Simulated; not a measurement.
# Dielectric response of LiF (110) films

How well do thin rocksalt LiF (110) films screen a perpendicular field?

Main program and level: unnamed code; plane-wave DFT, PBE, built-in PAW (set soft_1); PAW set soft_1, in the first sound run; inputs show where later runs differ.

## 1. Starting point

The cell holds 10 atoms: 5 Li and 5 F. Cell: a = 2.850 Å, b = 4.030 Å, c = 23.699 Å, α = 90.0°, β = 90.0°, γ = 90.0°. It derives from LiF (rocksalt LiF). Vacuum lies along c.

## 2. Relaxation, 10 atoms, units 5

The structure is relaxed first, because levels and dipoles at a surface follow the positions of the outer atoms.

File input.yaml:

```yaml
crystal:
  lattice:
    - [2.84964033, 0.0, 0.0]
    - [0.0, 4.03, 0.0]
    - [0.0, 0.0, 23.6992806564]
  atoms:
    - { symbol: Li, position: [0.5, 0.5, 0.3797583619] }
    - { symbol: F, position: [0.5, 0.0, 0.3797583619] }
    - { symbol: Li, position: [0.0, 0.0, 0.4398791809] }
    - { symbol: F, position: [0.0, 0.5, 0.4398791809] }
    - { symbol: Li, position: [0.5, 0.5, 0.5] }
    - { symbol: F, position: [0.5, 0.0, 0.5] }
    - { symbol: Li, position: [0.0, 0.0, 0.5601208191] }
    - { symbol: F, position: [0.0, 0.5, 0.5601208191] }
    - { symbol: Li, position: [0.5, 0.5, 0.6202416381] }
    - { symbol: F, position: [0.5, 0.0, 0.6202416381] }
kpoints:
  mp_grid: { grid: [10, 6, 1] }
hamiltonian:
  xc: pbe
  pseudopotentials: { kind: paw, paw: { folder: soft_1 } }
scf:
  occupations: { method: fixed }
  convergence: { dr2_threshold: 1.0e-09 }
efield:
  axis: 3
  dipole_correction: true
  ramp_position: 0.97
  ramp_width: 0.06
relax:
  f_tol: 0.003
  max_steps: 100
output:
  write_potential: true
  write_density: true
  volumetric_format: npy
```

Run with:

```sh
> dft run input.yaml --threads 4 --pin off --max-ram 8192MiB --backend cpu --events-out ev --progress --plain --runs-dir out
```

Numbers of over 12 decimals in the logs are rounded to 6 here.

Output:

```text
Engine: dft, aarch64-unknown-linux-gnu
Pseudopotentials: kind: paw
Pseudopotential: Li, paw, valence charge 3, recommended cutoff 420 eV (normal), soft_1/Li.paw
Pseudopotential: F, paw, valence charge 7, recommended cutoff 420 eV (normal), soft_1/F.paw
Functional definition: PBE
  parameter kappa = 0.804
  parameter beta = 0.066725
  exchange = pbe_x(kappa = kappa, mu = beta*pi^2/3)
  correlation = pbe_c(beta = beta)
Crystal: 10 atoms, lattice volume = 272.164 Å³
Basis set: ecut = 420 eV, 5335 PW (Γ), exchange–correlation on 40×54×320 points (8 copies of the dense FFT grid, shifted against one another)
Bands: 35, of which v1, the nominal top of the filled ones, is band 25 counted from 1 (24 counted from 0)
Symmetry: 4 space group operations
k-points: 24 of 60
Non-local potential: Li, projectors of the file, l = 0: 3, l = 1: 2, l = 2: 1
Non-local potential: F, projectors of the file, l = 0: 2, l = 1: 2, l = 2: 1
PAW form: soft (Blöchl's): semilocal exchange-correlation on the pseudo side does not see the compensation charge
PAW one-centre angular grid: Li, 110 points (default); XC on 96 Gauss nodes
PAW one-centre angular grid: F, 110 points (default); XC on 64 Gauss nodes
Initial density: superposition of atomic densities (neutral atoms: chi_scale 0, normalization atom)
Initial wavefunctions: pseudopotential atomic-orbital guess
Functional: x = pbe(κ = 0.804, μ = 0.219515), c = pbe(β = 0.066725)
SCF iter   1: F=—  HF=-5084.031115 eV  |F-HF|=—  |Δ(HF+E_count)|=         —  Δρ=6.49e-2  dr2=1.24e1  ethr=3.10e-3  p=0.000 e·Å  D=2.10e-14 V/Å  ΔV_dip=-0.00 eV  dr2_dipole=4.19e-10  V_vac-E_F(+/−)=14.58/14.58 eV  ⟨swp⟩=5.5  Hψ=3382  notcnv=0  defer=177
efield: sawtooth ramp at fractional position 0.9700 (set: `efield.ramp_position`, or a place that a band, a saddle search or an elastic batch's reference lends), width 0.0600; the density the first Hamiltonian is built on has a dipole p = 0.000 e·Å; the dipole correction subtracts the counter field D = 2.10e-14 V/Å, which shifts the + side's vacuum level by -0.00 eV against the − side's; the planar-averaged density in the ramp window peaks in size at 7.8e-9 e/Å³
preconditioner: auto → Resta (q_TF=auto, 2.057 Å⁻¹)  ε∞=1.5  [insulator: Δε(μ)=9.037 eV  Ē_g=20.045 eV  n_scr=36 (ndim 8)  ℏωp=14.2 eV  f_vac=0.593  ε∞_Penn≈1.5  vacuum switching on, ρ_ref=2.9e-2 e/Å³]
SCF iter   2: F=—  HF=-5080.009699 eV  |F-HF|=—  |Δ(HF+E_count)|=    4.02e0  Δρ=3.28e-2  dr2=1.30e0  ethr=3.10e-3  p=0.000 e·Å  D=9.31e-6 V/Å  ΔV_dip=-0.00 eV  dr2_dipole=1.42e-10  V_vac-E_F(+/−)=8.43/8.43 eV  ⟨swp⟩=3.5  Hψ=1963  notcnv=0  defer=178  κ⁻¹=1.0e0(r=1)
SCF iter   3: F=—  HF=-5079.679063 eV  |F-HF|=—  |Δ(HF+E_count)|=   3.31e-1  Δρ=8.66e-3  dr2=2.54e-1  ethr=2.59e-3  p=0.000 e·Å  D=4.53e-6 V/Å  ΔV_dip=-0.00 eV  dr2_dipole=4.08e-11  V_vac-E_F(+/−)=8.00/8.00 eV  ⟨swp⟩=2.2  Hψ=1194  notcnv=0  defer=185
density mixer auto → msr1: gapped (density of states about μ 0.00 of a free-electron gas's, 36 screened modes)
SCF iter   4: F=—  HF=-5079.654155 eV  |F-HF|=—  |Δ(HF+E_count)|=   2.49e-2  Δρ=2.81e-3  dr2=1.39e-2  ethr=5.09e-4  p=-0.000 e·Å  D=-2.85e-7 V/Å  ΔV_dip=0.00 eV  dr2_dipole=3.47e-13  V_vac-E_F(+/−)=6.35/6.36 eV  ⟨swp⟩=2.8  Hψ=1473  notcnv=0  defer=188
SCF iter   5: F=—  HF=-5079.653219 eV  |F-HF|=—  |Δ(HF+E_count)|=   9.36e-4  Δρ=1.15e-3  dr2=2.06e-3  ethr=2.78e-5  p=0.000 e·Å  D=1.64e-8 V/Å  ΔV_dip=-0.00 eV  dr2_dipole=2.75e-13  V_vac-E_F(+/−)=6.50/6.50 eV  ⟨swp⟩=2.1  Hψ=1226  notcnv=0  defer=191
SCF iter   6: F=—  HF=-5079.653566 eV  |F-HF|=—  |Δ(HF+E_count)|=   3.46e-4  Δρ=2.87e-4  dr2=1.49e-4  ethr=4.13e-6  p=-0.000 e·Å  D=-4.93e-8 V/Å  ΔV_dip=0.00 eV  dr2_dipole=3.07e-14  V_vac-E_F(+/−)=6.48/6.48 eV  ⟨swp⟩=2.0  Hψ=1175  notcnv=0  defer=192
SCF iter   7: F=—  HF=-5079.653636 eV  |F-HF|=—  |Δ(HF+E_count)|=   7.01e-5  Δρ=8.83e-5  dr2=2.20e-5  ethr=2.97e-7  p=-0.000 e·Å  D=-2.40e-7 V/Å  ΔV_dip=0.00 eV  dr2_dipole=1.58e-13  V_vac-E_F(+/−)=6.45/6.45 eV  ⟨swp⟩=2.0  Hψ=1227  notcnv=0  defer=190
SCF iter   8: F=—  HF=-5079.653629 eV  |F-HF|=—  |Δ(HF+E_count)|=   6.66e-6  Δρ=3.17e-5  dr2=2.61e-6  ethr=4.40e-8  p=-0.000 e·Å  D=-7.33e-8 V/Å  ΔV_dip=0.00 eV  dr2_dipole=6.63e-17  V_vac-E_F(+/−)=6.46/6.46 eV  ⟨swp⟩=2.0  Hψ=1132  notcnv=0  defer=168
SCF iter   9: F=—  HF=-5079.653645 eV  |F-HF|=—  |Δ(HF+E_count)|=   1.53e-5  Δρ=4.43e-6  dr2=2.41e-8  ethr=5.23e-9  p=-0.000 e·Å  D=-5.75e-8 V/Å  ΔV_dip=0.00 eV  dr2_dipole=3.71e-16  V_vac-E_F(+/−)=6.46/6.46 eV  ⟨swp⟩=2.0  Hψ=1221  notcnv=0  defer=140
SCF iter  10: F=—  HF=-5079.653645 eV  |F-HF|=—  |Δ(HF+E_count)|=   5.03e-8  Δρ=7.41e-7  dr2=1.20e-9  ethr=4.82e-11  p=-0.000 e·Å  D=-8.00e-8 V/Å  ΔV_dip=0.00 eV  dr2_dipole=2.09e-14  V_vac-E_F(+/−)=6.46/6.46 eV  ⟨swp⟩=2.1  Hψ=1262  notcnv=0  defer=141
SCF iter  11: F=-5079.653645 eV  HF=-5079.653645 eV  |F-HF|=4.73e-11  |Δ(HF+E_count)|=   1.55e-9  Δρ=1.10e-7  dr2=2.21e-11  ethr=2.00e-12  p=0.000 e·Å  D=3.99e-8 V/Å  ΔV_dip=-0.00 eV  dr2_dipole=5.14e-15  V_vac-E_F(+/−)=6.46/6.46 eV  ⟨swp⟩=7.0  Hψ=3928  notcnv=0
SCF 1 converged in 11 iterations: F = -5079.653645 eV  dr2 = 2.21e-11
  greatest PAW one-centre occupation: 1.000 electrons in one spin orbital (limit 2), on the Li atom at site 2 (counted from 0), in its partial waves of l = 0
relax step   1: F+E_penalty+E_count = -5079.65364477 eV  Δ(F+E_penalty+E_count) = +0.000e0 eV  max|allowed force component| = 6.577e-1 eV/Å  Δτ_max = 0.0000 Å  (11 SCF iters, accepted)
Initial density: handed on by an earlier stage of this run
Initial wavefunctions: those handed on with the density
iter 1 solved again at ethr=2.77e-5 eV; its pass at ethr=3.10e-3 eV (dr2=1.38e-2 eV) is discarded
SCF iter   1: F=—  HF=-5079.730724 eV  |F-HF|=—  |Δ(HF+E_count)|=         —  Δρ=1.19e-3  dr2=1.41e-2  ethr=2.77e-5  p=0.000 e·Å  D=3.99e-8 V/Å  ΔV_dip=-0.00 eV  dr2_dipole=6.62e-14  V_vac-E_F(+/−)=6.51/6.51 eV  ⟨swp⟩=2.0  Hψ=2910  notcnv=0  defer=187
efield: sawtooth ramp at fractional position 0.9700 (set: `efield.ramp_position`, or a place that a band, a saddle search or an elastic batch's reference lends), width 0.0600; the density the first Hamiltonian is built on has a dipole p = 0.000 e·Å; the dipole correction subtracts the counter field D = 3.99e-8 V/Å, which shifts the + side's vacuum level by -0.00 eV against the − side's; the planar-averaged density in the ramp window peaks in size at 5.2e-7 e/Å³
[...]
SCF iter   7: F=—  HF=-5079.789417 eV  |F-HF|=—  |Δ(HF+E_count)|=   1.23e-7  Δρ=1.85e-6  dr2=5.28e-9  ethr=2.68e-10  p=0.000 e·Å  D=6.22e-8 V/Å  ΔV_dip=-0.00 eV  dr2_dipole=4.76e-15  V_vac-E_F(+/−)=7.14/7.14 eV  ⟨swp⟩=2.0  Hψ=1105  notcnv=0  defer=190  κ⁻¹=1.3e-6(r=6)
SCF iter   8: F=-5079.789417 eV  HF=-5079.789417 eV  |F-HF|=1.19e-9  |Δ(HF+E_count)|=   6.69e-9  Δρ=7.59e-7  dr2=7.03e-10  ethr=2.00e-12  p=0.000 e·Å  D=4.13e-8 V/Å  ΔV_dip=-0.00 eV  dr2_dipole=2.54e-14  V_vac-E_F(+/−)=7.14/7.14 eV  ⟨swp⟩=7.8  Hψ=4234  notcnv=0
SCF 3 converged in 8 iterations: F = -5079.789417 eV  dr2 = 7.03e-10
  greatest PAW one-centre occupation: 1.000 electrons in one spin orbital (limit 2), on the Li atom at site 0 (counted from 0), in its partial waves of l = 0
relax step   3: F+E_penalty+E_count = -5079.78941749 eV  Δ(F+E_penalty+E_count) = -6.035e-2 eV  max|allowed force component| = 1.182e-1 eV/Å  Δτ_max = 0.0745 Å  (8 SCF iters, accepted)
[...]
relax step   4: F+E_penalty+E_count = -5079.79448736 eV  Δ(F+E_penalty+E_count) = -5.070e-3 eV  max|allowed force component| = 3.949e-3 eV/Å  Δτ_max = 0.0297 Å  (7 SCF iters, accepted)
SCF iter   1: F=—  HF=-5079.794481 eV  |F-HF|=—  |Δ(HF+E_count)|=         —  Δρ=6.35e-5  dr2=1.54e-5  ethr=3.39e-7  p=-0.000 e·Å  D=-4.14e-8 V/Å  ΔV_dip=0.00 eV  dr2_dipole=1.75e-16  V_vac-E_F(+/−)=7.14/7.14 eV  ⟨swp⟩=2.0  Hψ=1625  notcnv=0  defer=192
efield: sawtooth ramp at fractional position 0.9700 (set: `efield.ramp_position`, or a place that a band, a saddle search or an elastic batch's reference lends), width 0.0600; the density the first Hamiltonian is built on has a dipole p = -0.000 e·Å; the dipole correction subtracts the counter field D = -4.14e-8 V/Å, which shifts the + side's vacuum level by +0.00 eV against the − side's; the planar-averaged density in the ramp window peaks in size at 1.5e-6 e/Å³
preconditioner: auto → Resta (q_TF=auto, 2.057 Å⁻¹)  ε∞=1.8  [insulator: Δε(μ)=6.065 eV  Ē_g=16.423 eV  n_scr=36 (ndim 8)  ℏωp=14.2 eV  f_vac=0.662  ε∞_Penn≈1.8  vacuum switching on, ρ_ref=2.0e-2 e/Å³]
SCF iter   2: F=—  HF=-5079.794478 eV  |F-HF|=—  |Δ(HF+E_count)|=   2.52e-6  Δρ=2.77e-5  dr2=2.55e-6  ethr=3.08e-8  p=-0.000 e·Å  D=-4.53e-8 V/Å  ΔV_dip=0.00 eV  dr2_dipole=6.37e-17  V_vac-E_F(+/−)=7.14/7.14 eV  ⟨swp⟩=2.0  Hψ=1179  notcnv=0  defer=113  κ⁻¹=1.0e0(r=1)
density mixer auto → broyden: gapped, where msr1 would fit the directions that read negative (density of states about μ 0.00 of a free-electron gas's, 36 screened modes)
SCF iter   3: F=—  HF=-5079.794495 eV  |F-HF|=—  |Δ(HF+E_count)|=   1.67e-5  Δρ=7.36e-6  dr2=7.85e-8  ethr=5.10e-9  p=-0.000 e·Å  D=-4.02e-8 V/Å  ΔV_dip=0.00 eV  dr2_dipole=2.05e-16  V_vac-E_F(+/−)=7.14/7.14 eV  ⟨swp⟩=2.0  Hψ=1061  notcnv=0  defer=91  κ⁻¹=2.5e-2(r=2)
SCF iter   4: F=—  HF=-5079.794495 eV  |F-HF|=—  |Δ(HF+E_count)|=   1.68e-8  Δρ=3.17e-6  dr2=1.52e-8  ethr=1.57e-10  p=-0.000 e·Å  D=-3.51e-8 V/Å  ΔV_dip=0.00 eV  dr2_dipole=3.81e-17  V_vac-E_F(+/−)=7.14/7.14 eV  ⟨swp⟩=2.0  Hψ=1084  notcnv=0  defer=91  κ⁻¹=4.1e-3(r=3)
SCF iter   5: F=-5079.794495 eV  HF=-5079.794495 eV  |F-HF|=2.73e-10  |Δ(HF+E_count)|=   5.63e-9  Δρ=5.41e-7  dr2=3.15e-10  ethr=2.00e-12  p=-0.000 e·Å  D=-3.11e-8 V/Å  ΔV_dip=0.00 eV  dr2_dipole=1.65e-14  V_vac-E_F(+/−)=7.14/7.14 eV  ⟨swp⟩=6.0  Hψ=4482  notcnv=0
SCF 5 converged in 5 iterations: F = -5079.794495 eV  dr2 = 3.15e-10
relax step   5: F+E_penalty+E_count = -5079.79449510 eV  Δ(F+E_penalty+E_count) = -7.744e-6 eV  max|allowed force component| = 6.105e-4 eV/Å  Δτ_max = 0.0017 Å  (5 SCF iters, accepted)
NSCF: frozen V_eff on 24 k-points
the band table was solved once a step of the walk had ended and its energy, with any forces and stress, was formed, with the checks that follow a solve (5482 applications of the Hamiltonian). They found nothing against the state; the energy, forces and stress were not computed again (output.eigenvalues in the input reference)
WARN: The output density's exchange-correlation potential varies sharply where the density is thin. Do not read a vacuum level from v_tot or v_xc, or from such a field of the output density. On a cell that repeats whose density bears no net charge and no dipole along the vacuum's axis use v_es (v_loc + v_h of the components); under efield.dipole_correction with no amplitude use v_es + v_field, which holds any externa [...]
SCF converged after 5 iterations
Stability not checked: this state was not tested for a lower state beside it, because the mixer in use, unlike msr1, does not test its closes by its own steps (another_mixer; see scf.mixing.algorithm and scf.lower_state_search)
Free energy (F): -5079.794495 eV
Harris-Foulkes:  -5079.794495 eV  (|F-HF|=2.73e-10)
Internal energy: -5079.794495 eV  (E = F + TS)
E sigma→0 (E₀):  -5079.794495 eV
Fermi energy:    -4.479704 eV
Dipole field:    D = 0.000000 V/Å  (p = 0.000000 e·Å, saw-weighted, corrected)
Work function:   Φ+ = 7.1430 eV   Φ− = 7.1431 eV
Levels:          The Fermi level and band energies are counted from a zero that moves with the ramp; work functions are not
--- Per-component energies (eV) ---
  E_band       = -890.865664
  E_kinetic    = 1078.385031
  E_local      = -41820.359070  (includes V_loc(G=0)·N_el)
  E_nonlocal   = 338.176574
  E_hartree    = 20262.225325
  E_xc         = -435.146059
  E_vxc        = -558.402692  (∫ρ·V_xc dr)
  E_paw        = -1146.163862  (= ΣΔE_a)
  E_vpaw       = -453.121646  (= ΣTr[D̂ρ^β])
  E_aug_tail   = 0.004872  (compensation charges beyond the density's cutoff)
  E_efield     = 0.000000  (sawtooth field / dipole correction)
  E_vefield    = 0.000000  (∫n·V_field dr)
  E_ewald      = 16643.082694
  E_smearing   = -0.000000  (= −TS)
  E_closure    = -0.000000  (closes the sum)
  Σ components = -5079.794495   (vs F -5079.794495, Δ=0.00e0)
--- Forces (eV/Å), atoms counted from 1 ---
  atom   1  Li     0.00000000     0.00000000    -0.00037472
  atom   2  F      0.00000000     0.00000000    -0.00061052
  atom   3  Li     0.00000000     0.00000000    -0.00000148
  atom   4  F      0.00000000     0.00000000     0.00007153
  atom   5  Li     0.00000000     0.00000000     0.00000002
  atom   6  F      0.00000000     0.00000000    -0.00000000
  atom   7  Li     0.00000000     0.00000000     0.00000159
  atom   8  F      0.00000000     0.00000000    -0.00007168
  atom   9  Li     0.00000000     0.00000000     0.00037484
  atom  10  F      0.00000000     0.00000000     0.00061041
  max |Σ_I F_I| component: 1.51e-8 eV/Å
--- Band table (eV; the first three rows and the last of 24) ---
  k-point 0: bands = [... 21 lower, -5.0735, -5.0733, -4.4806, -4.4797, 1.5786, 1.6241, 2.7999, 3.3433, ... 6 higher]
  k-point 1: bands = [... 21 lower, -5.0960, -5.0657, -4.4904, -4.4876, 1.8214, 1.8539, 3.0566, 3.5907, ... 6 higher]
  k-point 2: bands = [... 21 lower, -5.1495, -5.0728, -4.5125, -4.4997, 2.5021, 2.5172, 3.8157, 4.3084, ... 6 higher]
  k-point 23: bands = [... 21 lower, -5.3042, -5.2820, -5.2715, -4.8324, 4.7547, 5.3105, 6.3195, 7.4487, ... 6 higher]
--- Relaxed structure (5 steps of the walk, 5 accepted, 0 SCFs on fresh bases) ---
  F+E_penalty+E_count = -5079.79449510 eV   max|allowed force component| = 6.105e-4 eV/Å
  atoms:
    - { symbol: Li, position: [0.5, 0.500000, 0.385340] }
    - { symbol: F, position: [0.5, 0.0, 0.379820] }
    - { symbol: Li, position: [0.0, 0.0, 0.435449] }
    - { symbol: F, position: [0.0, 0.500000, 0.438013] }
    - { symbol: Li, position: [0.5, 0.500000, 0.500000] }
    - { symbol: F, position: [0.5, 0.0, 0.500000] }
    - { symbol: Li, position: [0.0, 0.0, 0.564551] }
    - { symbol: F, position: [0.0, 0.500000, 0.561987] }
    - { symbol: Li, position: [0.5, 0.500000, 0.614660] }
    - { symbol: F, position: [0.5, 0.0, 0.620180] }
```

Elapsed: 23 s, on 4 threads of Arm Neoverse V1, shared host; peak memory 0.59 GiB; 83 s of CPU time.

Step by step:

```tsv
step	energy less that of the first step (eV)	largest force component (eV/Å)
1	0.0000	0.6577
2	-0.0754	0.3357
3	-0.1358	0.1182
4	-0.1408	0.0039
5	-0.1408	0.0006
```

The run keeps the 4 symmetry operations that it works with, so distortions that break them were not tested.

The atoms that moved most (Å):

```tsv
atom	dx	dy	dz	length
Li1	0.000	0.000	0.132	0.132
Li9	0.000	0.000	-0.132	0.132
Li7	0.000	0.000	0.105	0.105
Li3	0.000	0.000	-0.105	0.105
F4	0.000	0.000	-0.044	0.044
F8	0.000	0.000	0.044	0.044
```

The relaxed structure:

```cif
data_structure
_symmetry_space_group_name_H-M 'P 1'
_symmetry_Int_Tables_number 1
_cell_length_a 2.8496
_cell_length_b 4.0300
_cell_length_c 23.6993
_cell_angle_alpha 90.000
_cell_angle_beta 90.000
_cell_angle_gamma 90.000
_cell_volume 272.16
loop_
_atom_site_label
_atom_site_type_symbol
_atom_site_fract_x
_atom_site_fract_y
_atom_site_fract_z
_atom_site_occupancy
Li1 Li 0.50000 0.50000 0.38534 1
F2 F 0.50000 0.00000 0.37982 1
Li3 Li 0.00000 0.00000 0.43545 1
F4 F 0.00000 0.50000 0.43801 1
Li5 Li 0.50000 0.50000 0.50000 1
F6 F 0.50000 0.00000 0.50000 1
Li7 Li 0.00000 0.00000 0.56455 1
F8 F 0.00000 0.50000 0.56199 1
Li9 Li 0.50000 0.50000 0.61466 1
F10 F 0.50000 0.00000 0.62018 1
```

This step gave:

```
gap on the k-mesh             : 6.058 eV
dipole along the normal       : 1.76e-7 e·Å
ionisation energy, upper face : 7.143 eV
electron affinity, upper face : 1.085 eV
```

Running mean over 1.425 Å of the planar mean; the ramp of the sawtooth is left out. The electron's electrostatic potential energy less the highest filled level by z:

```tsv
z (Å)	electron's electrostatic potential energy less the highest filled level (eV)
3.0	7.14
3.5	7.14
4.0	7.14
4.5	7.14
5.0	7.14
5.5	7.14
6.0	7.14
6.5	7.13
7.0	7.10
7.5	6.92
8.0	5.65
8.5	2.38
9.0	0.103
9.5	-0.895
10.0	-0.915
10.5	-0.253
11.0	0.222
11.5	0.134
12.0	0.0185
12.5	0.255
13.0	-0.0215
13.5	-0.655
14.0	-1.05
14.5	-0.353
15.0	1.19
15.5	4.45
16.0	6.69
16.5	7.06
17.0	7.13
17.5	7.14
18.0	7.14
18.5	7.14
19.0	7.14
19.5	7.14
20.0	7.14
20.5	7.14
```

The relaxation took 5 steps and lowered the energy by 0.14 eV; the largest force on the free atoms ends at 6.1e-4 eV/Å.

The gap is 6.06 eV, with the valence edge 7.14 eV and the conduction edge 1.08 eV under the upper vacuum level.

## 3. The relaxed film, single point, 10 atoms, units 5

The film was relaxed beforehand; a single point on the relaxed positions gives its levels and potential.

input.yaml, the sections that differ from step 2:

```yaml
crystal:
  lattice:
    - [2.84964033, 0.0, 0.0]
    - [0.0, 4.03, 0.0]
    - [0.0, 0.0, 23.6992806564]
  atoms:
    - { symbol: Li, position: [0.5, 0.5, 0.3853398692] }
    - { symbol: F, position: [0.5, 0.0, 0.3798196814] }
    - { symbol: Li, position: [0.0, 0.0, 0.4354490465] }
    - { symbol: F, position: [0.0, 0.5, 0.4380127554] }
    - { symbol: Li, position: [0.5, 0.5, 0.5000000002] }
    - { symbol: F, position: [0.5, 0.0, 0.4999999971] }
    - { symbol: Li, position: [0.0, 0.0, 0.5645509555] }
    - { symbol: F, position: [0.0, 0.5, 0.5619872427] }
    - { symbol: Li, position: [0.5, 0.5, 0.614660131] }
    - { symbol: F, position: [0.5, 0.0, 0.6201803208] }
output:
  eigenvalues: true
  write_potential: true
  write_density: true
  volumetric_format: npy
# kpoints, hamiltonian, scf, efield: as in step 2
# relax: removed
```

Output:

```text
[...]
Crystal: 10 atoms, lattice volume = 272.164 Å³
Basis set: ecut = 420 eV, 5335 PW (Γ)
Bands: 35, of which v1, the nominal top of the filled ones, is band 25 counted from 1 (24 counted from 0)
Symmetry: 4 space group operations
k-points: 24 of 60
[...]
SCF iter   1: F=—  HF=-5084.033314 eV  |F-HF|=—  |Δ(HF+E_count)|=         —  Δρ=6.51e-2  dr2=1.21e1  ethr=3.10e-3  p=0.000 e·Å  D=6.34e-15 V/Å  ΔV_dip=-0.00 eV  dr2_dipole=2.25e-10  V_vac-E_F(+/−)=14.91/14.91 eV  ⟨swp⟩=5.5  Hψ=3388  notcnv=0  defer=177
[...]
SCF iter  11: F=-5079.794892 eV  HF=-5079.794892 eV  |F-HF|=1.09e-11  |Δ(HF+E_count)|=   1.86e-9  Δρ=1.70e-7  dr2=4.91e-11  ethr=2.00e-12  p=0.000 e·Å  D=6.30e-8 V/Å  ΔV_dip=-0.00 eV  dr2_dipole=1.55e-15  V_vac-E_F(+/−)=7.14/7.14 eV  ⟨swp⟩=15.2  Hψ=4478  notcnv=0
SCF 1 converged in 11 iterations: F = -5079.794892 eV  dr2 = 4.91e-11
[...]
SCF converged after 11 iterations
Free energy (F): -5079.794892 eV
[...]
Internal energy: -5079.794892 eV  (E = F + TS)
E sigma→0 (E₀):  -5079.794892 eV
Fermi energy:    -4.480113 eV
Dipole field:    D = 0.000000 V/Å  (p = 0.000000 e·Å, saw-weighted, corrected)
Work function:   Φ+ = 7.1435 eV   Φ− = 7.1435 eV
[...]
--- Band table (eV; the first three rows and the last of 24) ---
  k-point 0: bands = [... 21 lower, -5.0738, -5.0737, -4.4810, -4.4801, 1.5770, 1.6226, 2.7832, 3.3347, ... 6 higher]
  k-point 1: bands = [... 21 lower, -5.0964, -5.0660, -4.4908, -4.4880, 1.8197, 1.8523, 3.0398, 3.5823, ... 6 higher]
  k-point 2: bands = [... 21 lower, -5.1499, -5.0731, -4.5130, -4.5001, 2.5000, 2.5152, 3.7991, 4.3006, ... 6 higher]
  k-point 23: bands = [... 21 lower, -5.3048, -5.2823, -5.2721, -4.8327, 4.7540, 5.3090, 6.3191, 7.4480, ... 6 higher]
```

The job ended after 7.5 s (4 threads; peak memory 0.62 GiB; 29 s of CPU time).

This step gave:

| Item | Value |
| --- | --- |
| gap on the k-mesh | 6.057 eV |
| dipole along the normal | 2.65e-8 e·Å |
| electron affinity, upper face | 1.086 eV |

Running mean over 1.425 Å of the planar mean; the ramp of the sawtooth is left out. Table of electron's electrostatic potential energy less the highest filled level by z:

```tsv
z (Å)	electron's electrostatic potential energy less the highest filled level (eV)
3.0	7.14
3.5	7.14
4.0	7.14
4.5	7.14
5.0	7.14
5.5	7.14
6.0	7.14
6.5	7.13
7.0	7.10
7.5	6.92
8.0	5.65
8.5	2.38
9.0	0.104
9.5	-0.895
10.0	-0.914
10.5	-0.252
11.0	0.223
11.5	0.134
12.0	0.0189
12.5	0.255
13.0	-0.0212
13.5	-0.654
14.0	-1.05
14.5	-0.353
15.0	1.19
15.5	4.45
16.0	6.69
16.5	7.06
17.0	7.13
17.5	7.14
18.0	7.14
18.5	7.14
19.0	7.14
19.5	7.14
20.0	7.14
20.5	7.14
```

The gap is 6.06 eV, with the valence edge 7.14 eV and the conduction edge 1.09 eV under the upper vacuum level.

(Part 1 of 5 ends here.)

[Logs are printed without paths, hosts, clocks, repeated set-up lines and the standing remarks that a program may print on its own settings, such as how far it seeks lower states.]

[Hosts, paths, dates, database ids (printed as entryN), source tags and the programs' standing remarks are cut or masked in the printed files.]

[Maps of the electrostatic potential energy from the program leave out the sawtooth potential of an applied field or a dipole correction, so their vacuum need not be flat; planar profiles and work functions include it.]
